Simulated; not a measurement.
# SrPb3: stress in a strained cell

SrPb3 is deformed so: equal xx and yy strain of +1 %. What stress and forces result, by LAPW, PAW and all-electron datasets made for the crystal?

Method: DFT LDA, scalar-relativistic.

**1. The structure to begin with**

The structure is tetragonal, space group P4/mmm (No. 123). The conventional cell has a = 4.955 Å, b = 4.955 Å, c = 5.025 Å, α = 90.00°, β = 90.00°, γ = 90.00°. Sr (site symmetry 4/mmm) is surrounded by 12 Pb at 3.50 to 3.53 Å. Around Pb (site symmetry 4/mmm) lie 4 Sr at 3.50 Å and 8 Pb at 3.53 Å. Pb (site symmetry mmm) is surrounded by 8 Pb at 3.50 to 3.53 Å and 4 Sr at 3.53 Å.

Coordinates:

```cif
data_structure
_symmetry_space_group_name_H-M 'P4/mmm'
_symmetry_Int_Tables_number 123
_cell_length_a 4.9550
_cell_length_b 4.9550
_cell_length_c 5.0250
_cell_angle_alpha 90.000
_cell_angle_beta 90.000
_cell_angle_gamma 90.000
_cell_volume 123.37
loop_
_atom_site_label
_atom_site_type_symbol
_atom_site_symmetry_multiplicity
_atom_site_Wyckoff_symbol
_atom_site_fract_x
_atom_site_fract_y
_atom_site_fract_z
_atom_site_occupancy
Sr1 Sr 1 a 0.00000 0.00000 0.00000 1
Pb1 Pb 1 c 0.50000 0.50000 0.00000 1
Pb2 Pb 2 e 0.00000 0.50000 0.50000 1
```

The file gives the conventional cell by its symmetry; the runs use the cell typed in the input.

Atoms are numbered in the order of the input: Sr1, Pb2, Pb3, Pb4.

**2. After the deformation**

Space group P4/mmm before, P4/mmm after.

**3. LAPW, all electrons**

input.yaml reads:

```yaml
crystal:
  lattice:
    - [5.00455, 0.0, 0.0]
    - [0.0, 5.00455, 0.0]
    - [0.0, 0.0, 5.025]
  atoms:
    - { symbol: Sr, position: [0.0, 0.0, 0.0] }
    - { symbol: Pb, position: [0.5, 0.5, 0.0] }
    - { symbol: Pb, position: [0.0, 0.5, 0.5] }
    - { symbol: Pb, position: [0.5, 0.0, 0.5] }
kpoints:
  mp_grid: { grid: [7, 7, 7] }
  band_path:
    path:
      - [0.0, 0.0, 0.0]
      - [0.0, 0.5, 0.0]
      - [0.5, 0.5, 0.0]
      - [0.0, 0.0, 0.0]
      - [0.0, 0.0, 0.5]
      - [0.0, 0.5, 0.5]
      - [0.5, 0.5, 0.5]
      - [0.0, 0.0, 0.5]
      - [0.0, 0.5, 0.0]
    npoints: 5
scf:
  occupations: { method: fermi_dirac, width: 0.03 }
hamiltonian:
  xc: lda
  pseudopotentials: { kind: all_electron, lapw: { basis_error: 0.001 } }
output:
  forces: true
  stress: true
  eigenvalues: true
```

Command:

```sh
$ dft run input.yaml --threads 1 --pin off --max-ram 4096MiB --backend cpu --events-out ev --progress --plain --runs-dir out
```

**4. PAW on the default files**

input.yaml reads:

```yaml
crystal:
  lattice:
    - [5.00455, 0.0, 0.0]
    - [0.0, 5.00455, 0.0]
    - [0.0, 0.0, 5.025]
  atoms:
    - { symbol: Sr, position: [0.0, 0.0, 0.0] }
    - { symbol: Pb, position: [0.5, 0.5, 0.0] }
    - { symbol: Pb, position: [0.0, 0.5, 0.5] }
    - { symbol: Pb, position: [0.5, 0.0, 0.5] }
kpoints:
  mp_grid: { grid: [7, 7, 7] }
scf:
  occupations: { method: fermi_dirac, width: 0.03 }
hamiltonian:
  xc: lda
  pseudopotentials: { kind: paw }
output:
  forces: true
  stress: true
  eigenvalues: true
  efg: { contact_densities: true }
```

**5. All-electron PAW on datasets made for the crystal**

input.yaml: that of step 4 with these lines changed.

```diff
@@ -16,3 +16,3 @@
   xc: lda
-  pseudopotentials: { kind: paw }
+  pseudopotentials: { kind: all_electron, datasets: crystal }
 output:
```

(Steps that only read results are left out.)

Q: Predict the outcome of this session. Wanted: pressure; largest shear or deviatoric stress.

The runs gave:

| quantity | value |
| --- | --- |
| pressure | LAPW -3.06, PAW -3.07, crystal datasets -3.07 GPa |
| largest shear or deviatoric stress (LAPW) | 0.08 GPa |

**Reading.** The largest part of the stress beyond the pressure is 0.08 GPa in size, in the zz component; the atoms are carried along and not relaxed. No run of the undeformed cell stands beside it, so pressure and stress hold what the given cell had before the change, as far as its symmetry allows. PAW: stress within 0.01 GPa of LAPW. Crystal datasets: stress within 0.01 GPa of LAPW. Spin-orbit coupling is left out, though the cell holds Pb; in elements this heavy it can shift bands and gaps by tenths of an eV.

Run times: 3 timed runs behind this (inputs of 4 atoms) needed 6.2 to 41 s of wall time each, on one thread of Intel Xeon 6975P-C (Granite Rapids). The hosts were shared with other jobs. The program was a development build.
